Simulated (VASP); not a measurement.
# NaF in VASP: a series of runs

Runs on NaF. Level: LDA. Tasks: work function.

All numbers are computed with VASP 6.6.1; they aren't measurements. Logs are shortened: lines on timing, memory, paths and dates and some standing lists are left out, and cuts for length are marked.

## Step 1: The slab as given

The cell holds a slab with vacuum, 12 atoms: a = 3.180 Å, b = 3.180 Å, c = 25.242 Å, α = 90.00°, β = 90.00°, γ = 90.00°.

The cell was built by a generator and needn't be a form met in nature.

## Step 2: Work function, LDA

Input file INCAR:

```
SYSTEM = NaF
ALGO = Normal ; DIPOL = 0.5 0.5 0.500
EDIFF = 1E-7 ; ENCUT = 520
IDIPOL = 3 ; ISIF = 2
ISMEAR = 0 ; KPAR = 4
LASPH = .True. ; LCHARG = .True.
LDIPOL = .True. ; LREAL = .False.
LVACPOTAV = .True. ; LVHAR = .True.
LWAVE = .False. ; NELM = 60
PREC = Accurate ; SIGMA = 0.03
```

Input file KPOINTS:

```
k-points
0
Gamma
  8 8 1
  0 0 0
```

Input file POSCAR:

```
NaF                                     
1.0
    3.1797460600      0.0000000000      0.0000000000
    0.0000000000      3.1797460600      0.0000000000
    0.0000000000      0.0000000000     25.2421000000
  Na              F             
     6     6
Direct
     0.0000000000000000    0.0000000000000000    0.2774110367407542
     0.5000000000000000    0.5000000000000000    0.3661259237363182
     0.0000000000000000    1.0000000000000000    0.4554678193707810
     0.5000000000000000    0.5000000000000000    0.5445321806292190
     0.0000000000000000    0.0000000000000000    0.6338740762636816
     0.5000000000000000    0.5000000000000000    0.7225889632592456
     0.5000000000000000    0.5000000000000000    0.2767488297825692
     0.0000000000000000    0.0000000000000000    0.3662871486327959
     0.5000000000000000    0.5000000000000000    0.4553594621550521
     0.0000000000000000    0.0000000000000000    0.5446405378449479
     0.5000000000000000    0.5000000000000000    0.6337128513672043
     0.0000000000000000    0.0000000000000000    0.7232511702174307
```

Potentials or basis: VASP PAW LDA potentials, release 64 (Na_pv, F).

Started as:

```bash
$ cat potpaw_LDA.64/Na_pv/POTCAR potpaw_LDA.64/F/POTCAR > POTCAR
$ mpirun -np 4 vasp_std > vasp.out
```

OUTCAR:

```text
SYSTEM = NaF
   EDIFF = 1E-7
   ENCUT = 520
   ISIF = 2
   ISMEAR = 0
   LASPH = .True.
   LREAL = .False.
   NELM = 60
   PREC = Accurate

 ion  position               nearest neighbor table
   1  0.000  0.000  0.277-   8 2.24   7 2.25   7 2.25   7 2.25   7 2.25
   2  0.500  0.500  0.366-   8 2.25   8 2.25   8 2.25   8 2.25   9 2.25   7 2.26
   3  0.000  0.000  0.455-   9 2.25   9 2.25   9 2.25   9 2.25  10 2.25   8 2.25
   4  0.500  0.500  0.545-  10 2.25  10 2.25  10 2.25  10 2.25   9 2.25  11 2.25
   5  0.000  0.000  0.634-  11 2.25  11 2.25  11 2.25  11 2.25  10 2.25  12 2.26
   6  0.500  0.500  0.723-  11 2.24  12 2.25  12 2.25  12 2.25  12 2.25
   7  0.500  0.500  0.277-   1 2.25   1 2.25   1 2.25   1 2.25   2 2.26
   8  0.000  0.000  0.366-   1 2.24   2 2.25   2 2.25   2 2.25   2 2.25   3 2.25
   9  0.500  0.500  0.455-   3 2.25   3 2.25   3 2.25   3 2.25   4 2.25   2 2.25
  10  0.000  0.000  0.545-   4 2.25   4 2.25   4 2.25   4 2.25   3 2.25   5 2.25
  11  0.500  0.500  0.634-   6 2.24   5 2.25   5 2.25   5 2.25   5 2.25   4 2.25
  12  0.000  0.000  0.723-   6 2.25   6 2.25   6 2.25   6 2.25   5 2.26

  LATTYP: Found a simple tetragonal cell.
 ALAT       =     3.1797460600
 C/A-ratio  =     7.9384012194

  Lattice vectors:

 A1 = (   3.1797460600,   0.0000000000,   0.0000000000)
 A2 = (   0.0000000000,   3.1797460600,   0.0000000000)
 A3 = (   0.0000000000,   0.0000000000,  25.2421000000)

Analysis of symmetry for initial positions (statically):
=====================================================================
 Subroutine PRICEL returns:
 Original cell was already a primitive cell.

 Routine SETGRP: Setting up the symmetry group for a
 simple tetragonal supercell.

 Subroutine GETGRP returns: Found 16 space group operations
 (whereof  8 operations were pure point group operations)
 out of a pool of 16 trial point group operations.

The static configuration has the point symmetry C_4v.
 The point group associated with its full space group is D_4h.

Analysis of symmetry for dynamics (positions and initial velocities):
=====================================================================
 Subroutine PRICEL returns:
 Original cell was already a primitive cell.

 Routine SETGRP: Setting up the symmetry group for a
 simple tetragonal supercell.

 Subroutine GETGRP returns: Found 16 space group operations
 (whereof  8 operations were pure point group operations)
 out of a pool of 16 trial point group operations.

The dynamic configuration has the point symmetry C_4v.
 The point group associated with its full space group is D_4h.

 Subroutine INISYM returns: Found 16 space group operations
[... 127 lines left out ...]
     AMIX_MAG =   1.60;   BMIX_MAG =  1.00
  volume/ion in A,a.u.               =      21.27       143.52
  Fermi-wavevector in a.u.,A,eV,Ry     =   1.130311  2.135977 17.382832  1.277602
  Thomas-Fermi vector in A             =   2.267007
   LORBIT       =      0    0 simple, 1 ext, 2 COOP (PROOUT), +10 PAW based schemes
   GGA     = CA    functional components
   LHFCALC =     F    Hartree Fock is set to
   AEXX    =    0.0000 exact exchange contribution
   IVDW    =     0    specifies the selected vdW correction
   LEPSILON=     F    determine dielectric tensor
   LRPA    =     F    only Hartree local field effects (RPA)
 non-spin polarized calculation
 Gauss-broadening in eV      SIGMA  =   0.03
  energy-cutoff  :      520.00
  volume of cell :      255.22
 maximum number of plane-waves:      6952
 NGX is ok and might be reduce to    24
   NGX = 11   NGY = 11   NGZ = 93

 dipolmoment           0.000000      0.000000     -0.000000 electrons x Angstroem

 number of electron      83.9999904 magnetization

 dipolmoment           0.000000      0.000000      0.000000 electrons x Angstroem

 Free energy of the ion-electron system (eV)
  ---------------------------------------------------
  ext. energy  EPLUGINS =         0.00000000
  ---------------------------------------------------
  free energy    TOTEN  =       -55.48879490 eV

  energy without entropy =      -55.48879490  energy(sigma->0) =      -55.48879490

 E-fermi :  -4.2658     XC(G=0):  -5.9717

 val. band max:       -4.4344506343   @ k =   0.0000   0.0000   0.0000
 cond. band min:       1.5695116827   @ k =   0.0000   0.0000   0.0000
 fundamental gap:      6.0039623170
 Fermi energy:        -4.2657652464

 k-point     1 :       0.0000    0.0000    0.0000
  band No.  band energies     occupation
      1     -23.7447      2.00000
      2     -23.7334      2.00000
      3     -23.5984      2.00000
      4     -23.5731      2.00000
      5     -23.3323      2.00000
      6     -23.3272      2.00000
[... 784 lines left out ...]
     49       8.7155      0.00000
     50       8.7584      0.00000

------------------------ aborting loop because EDIFF is reached ----------------------------------------

  FORCE on cell =-STRESS in cart. coord.  units (eV):
  Direction    XX          YY          ZZ          XY          YZ          ZX
  --------------------------------------------------------------------------------------
  -------------------------------------------------------------------------------------
  Total       -0.9686136     -0.9686136     -0.0456077      0.0000000      0.0000000      0.0000000
  in kB       -6.0806611     -6.0806611     -0.2863110      0.0000000      0.0000000      0.0000000
  external PRESSURE =      -4.1492111 kB  Pullay stress =       0.0000000 kB

 VOLUME and BASIS-vectors are now :
 -----------------------------------------------------------------------------
  energy-cutoff  :      520.00
  volume of cell :      255.22
      direct lattice vectors                 reciprocal lattice vectors
     3.179746060  0.000000000  0.000000000     0.314490523  0.000000000  0.000000000
     0.000000000  3.179746060  0.000000000     0.000000000  0.314490523  0.000000000
     0.000000000  0.000000000 25.242100000     0.000000000  0.000000000  0.039616355

 POSITION                                       TOTAL-FORCE (eV/Angst)
 -----------------------------------------------------------------------------------
      0.00000      0.00000      7.00244         0.000000     -0.000000     -0.007306
      1.58987      1.58987      9.24179         0.000000      0.000000     -0.000252
      0.00000      0.00000     11.49696         0.000000     -0.000000     -0.007903
      1.58987      1.58987     13.74514         0.000000     -0.000000      0.007903
      0.00000      0.00000     16.00031         0.000000     -0.000000      0.000252
      1.58987      1.58987     18.23966        -0.000000     -0.000000      0.007306
      1.58987      1.58987      6.98572         0.000000      0.000000     -0.003898
      0.00000      0.00000      9.24586         0.000000     -0.000000     -0.008715
      1.58987      1.58987     11.49423         0.000000      0.000000      0.004649
      0.00000      0.00000     13.74787         0.000000     -0.000000     -0.004649
      1.58987      1.58987     15.99624        -0.000000     -0.000000      0.008715
      0.00000      0.00000     18.25638         0.000000     -0.000000      0.003898
 -----------------------------------------------------------------------------------
    total drift:                                0.000000     -0.000000      0.000000

  FREE ENERGIE OF THE ION-ELECTRON SYSTEM (eV)
  ---------------------------------------------------
  free  energy   TOTEN  =       -55.4887949015 eV

  energy  without entropy=      -55.4887949015  energy(sigma->0) =      -55.48879490

 vacuum level on the upper side and lower side of the slab         2.742         2.742
```

OSZICAR:

```text
N       E                     dE             d eps       ncg     rms          rms(c)
DAV:   1     0.107766201053E+04    0.10777E+04   -0.45022E+04  1604   0.180E+03
DAV:   2     0.778110707685E+02   -0.99985E+03   -0.96961E+03  1764   0.508E+02
DAV:   3    -0.563179308202E+02   -0.13413E+03   -0.13343E+03  1692   0.205E+02
[... 19 lines left out ...]
DAV:  23    -0.554887927175E+02   -0.29505E-05   -0.51131E-07  1340   0.624E-03    0.779E-04
DAV:  24    -0.554887945523E+02   -0.18348E-05   -0.28293E-07  1196   0.486E-03    0.782E-04
DAV:  25    -0.554887946724E+02   -0.12010E-06   -0.72051E-08  1032   0.304E-03    0.272E-04
DAV:  26    -0.554887948270E+02   -0.15457E-06   -0.18259E-08   970   0.125E-03    0.178E-04
DAV:  27    -0.554887949015E+02   -0.74500E-07   -0.10552E-08   988   0.888E-04
   1 F= -.55488795E+02 E0= -.55488795E+02  d E =-.984450E-17
```

Run time: 58 s. Hardware: 4 MPI ranks of AMD EPYC 9R45 (Zen 5), shared host; peak memory 0.31 GiB.

What came out:

```yaml
Free_energy: -55.4888 eV
Largest_force: 0.009 eV/Å
Band_gap_on_the_k_mesh: 6.00 eV, direct
Ionisation_potential_of_the_upper_face: 7.18 eV
```

Forces in eV/Å, atoms in the order of the input:
```
Na   0.000  0.000 -0.007
Na   0.000  0.000  0.000
Na   0.000  0.000 -0.008
Na   0.000  0.000  0.008
Na   0.000  0.000  0.000
Na   0.000  0.000  0.007
F    0.000  0.000 -0.004
F    0.000  0.000 -0.009
F    0.000  0.000  0.005
F    0.000  0.000 -0.005
F    0.000  0.000  0.009
F    0.000  0.000  0.004
```

Levels at points of the mesh, in eV from the valence-band top:
```
           k point  band 40  band 41  band 42  band 43  band 44  band 45
(0.00, 0.00, 0.00)    -0.02     0.00     0.00     6.00     6.08     6.89
(0.50, 0.00, 0.00)    -0.28    -0.15    -0.15     9.64     9.64     9.92
(0.50, 0.50, 0.00)    -0.52    -0.23    -0.23    12.63    12.63    13.01
```

## Step 3: Work function, LDA

Input file INCAR:

```
ALGO     = Normal         # electronic algorithm
DIPOL    = 0.5 0.5 0.500
EDIFF    = 1E-7           # SCF threshold, eV
ENCUT    = 520            # plane-wave cutoff, eV
GGA      = CA             # functional
IDIPOL   = 3            
ISIF     = 2              # what is computed and relaxed
ISMEAR   = 0              # smearing method
KPAR     = 4            
LASPH    = T              # aspherical terms in the spheres
LCHARG   = T              # write CHGCAR
LDIPOL   = T            
LREAL    = F              # projectors in reciprocal space
LVACPOTAV= T            
LVHAR    = T            
LWAVE    = F              # write WAVECAR
NELM     = 60             # most SCF steps
PREC     = Accurate       # precision mode
SIGMA    = 0.03           # smearing width, eV
```

Input file KPOINTS:

```
k-points
0
Gamma
  8 8 1
```

Input file POSCAR:

```
NaF                                     
1.0
    3.1797460600      0.0000000000      0.0000000000
    0.0000000000      3.1797460600      0.0000000000
    0.0000000000      0.0000000000     25.2421000000
  Na              F             
     6     6
Direct
     0.0000000000000000    0.0000000000000000    0.2774110366846791
     0.5000000000000000    0.5000000000000000    0.3661259241916057
     0.0000000000000000    0.0000000000000000    0.4554678233163033
     0.5000000000000000    0.5000000000000000    0.5445321766836968
     0.0000000000000000    0.0000000000000000    0.6338740758083943
     0.5000000000000000    0.5000000000000000    0.7225889633153209
     0.5000000000000000    0.5000000000000000    0.2767488350590114
     0.0000000000000000    0.0000000000000000    0.3662871490429599
     0.5000000000000000    0.5000000000000000    0.4553594638697713
     0.0000000000000000    0.0000000000000000    0.5446405361302288
     0.5000000000000000    0.5000000000000000    0.6337128509570400
     1.0000000000000000    0.0000000000000000    0.7232511649409885
```

Potentials or basis: VASP PAW LDA potentials, release 64 (Na_pv, F).

Started as:

```bash
$ cat potpaw_LDA.64/Na_pv/POTCAR potpaw_LDA.64/F/POTCAR > POTCAR
$ mpirun -np 4 vasp_std > vasp.out
```

OUTCAR:

```text
EDIFF = 1E-7
   ENCUT = 520
   GGA = CA
   ISIF = 2
   ISMEAR = 0
   LASPH = T
   LREAL = F
   NELM = 60
   PREC = Accurate

 ion  position               nearest neighbor table
   1  0.000  0.000  0.277-   8 2.24   7 2.25   7 2.25   7 2.25   7 2.25
   2  0.500  0.500  0.366-   8 2.25   8 2.25   8 2.25   8 2.25   9 2.25   7 2.26
   3  0.000  0.000  0.455-   9 2.25   9 2.25   9 2.25   9 2.25  10 2.25   8 2.25
   4  0.500  0.500  0.545-  10 2.25  10 2.25  10 2.25  10 2.25   9 2.25  11 2.25
   5  0.000  0.000  0.634-  11 2.25  11 2.25  11 2.25  11 2.25  10 2.25  12 2.26
   6  0.500  0.500  0.723-  11 2.24  12 2.25  12 2.25  12 2.25  12 2.25
[... 1021 lines left out ...]
  energy-cutoff  :      520.00
  volume of cell :      255.22
      direct lattice vectors                 reciprocal lattice vectors
     3.179746060  0.000000000  0.000000000     0.314490523  0.000000000  0.000000000
     0.000000000  3.179746060  0.000000000     0.000000000  0.314490523  0.000000000
     0.000000000  0.000000000 25.242100000     0.000000000  0.000000000  0.039616355

 POSITION                                       TOTAL-FORCE (eV/Angst)
 -----------------------------------------------------------------------------------
      0.00000      0.00000      7.00244         0.000000      0.000000     -0.007306
      1.58987      1.58987      9.24179         0.000000      0.000000     -0.000252
      0.00000      0.00000     11.49696         0.000000     -0.000000     -0.007903
      1.58987      1.58987     13.74514         0.000000      0.000000      0.007903
      0.00000      0.00000     16.00031         0.000000      0.000000      0.000252
      1.58987      1.58987     18.23966         0.000000     -0.000000      0.007306
      1.58987      1.58987      6.98572         0.000000      0.000000     -0.003898
      0.00000      0.00000      9.24586         0.000000     -0.000000     -0.008714
      1.58987      1.58987     11.49423         0.000000      0.000000      0.004649
      0.00000      0.00000     13.74787         0.000000     -0.000000     -0.004649
      1.58987      1.58987     15.99624         0.000000      0.000000      0.008714
      0.00000      0.00000     18.25638         0.000000      0.000000      0.003898
 -----------------------------------------------------------------------------------
    total drift:                                0.000000     -0.000000      0.000000

  FREE ENERGIE OF THE ION-ELECTRON SYSTEM (eV)
  ---------------------------------------------------
  free  energy   TOTEN  =       -55.4887948994 eV

  energy  without entropy=      -55.4887948994  energy(sigma->0) =      -55.48879490

 vacuum level on the upper side and lower side of the slab         2.742         2.742
```

OSZICAR:

```text
N       E                     dE             d eps       ncg     rms          rms(c)
DAV:   1     0.107766201500E+04    0.10777E+04   -0.45022E+04  1604   0.180E+03
DAV:   2     0.778110710962E+02   -0.99985E+03   -0.96961E+03  1764   0.508E+02
DAV:   3    -0.563179311204E+02   -0.13413E+03   -0.13343E+03  1692   0.205E+02
[... 19 lines left out ...]
DAV:  23    -0.554887927147E+02   -0.29505E-05   -0.51129E-07  1340   0.624E-03    0.779E-04
DAV:  24    -0.554887945499E+02   -0.18353E-05   -0.28268E-07  1196   0.486E-03    0.781E-04
DAV:  25    -0.554887946699E+02   -0.11998E-06   -0.71934E-08  1032   0.304E-03    0.272E-04
DAV:  26    -0.554887948241E+02   -0.15422E-06   -0.18252E-08   970   0.125E-03    0.177E-04
DAV:  27    -0.554887948994E+02   -0.75221E-07   -0.10519E-08   988   0.887E-04
   1 F= -.55488795E+02 E0= -.55488795E+02  d E =-.984397E-17
```

It took 86 s on 4 MPI ranks of Intel Xeon Platinum 8259CL at 2.50GHz (Skylake/Cascade Lake), shared host; peak memory 0.33 GiB.

What came out:

```
Free energy                            : -55.4888 eV
Largest force                          : 0.009 eV/Å
Band gap on the k mesh                 : 6.00 eV, direct
Ionisation potential of the upper face : 7.18 eV
```

Forces on the atoms (eV/Å):
```
Na   0.000  0.000 -0.007
Na   0.000  0.000  0.000
Na   0.000  0.000 -0.008
Na   0.000  0.000  0.008
Na   0.000  0.000  0.000
Na   0.000  0.000  0.007
F    0.000  0.000 -0.004
F    0.000  0.000 -0.009
F    0.000  0.000  0.005
F    0.000  0.000 -0.005
F    0.000  0.000  0.009
F    0.000  0.000  0.004
```

Levels at points of the mesh, in eV from the valence-band top:
```
           k point  band 38  band 39  band 40  band 41  band 42  band 43  band 44  band 45  band 46  band 47
(0.00, 0.00, 0.00)    -0.11    -0.02    -0.02     0.00     0.00     6.00     6.08     6.89     7.60     7.71
(0.50, 0.00, 0.00)    -0.34    -0.28    -0.28    -0.15    -0.15     9.64     9.64     9.92     9.92    10.71
(0.50, 0.50, 0.00)    -0.56    -0.52    -0.52    -0.23    -0.23    12.63    12.63    13.01    13.01    13.02
```

As with any semilocal functional, this LDA gap is likely too small.
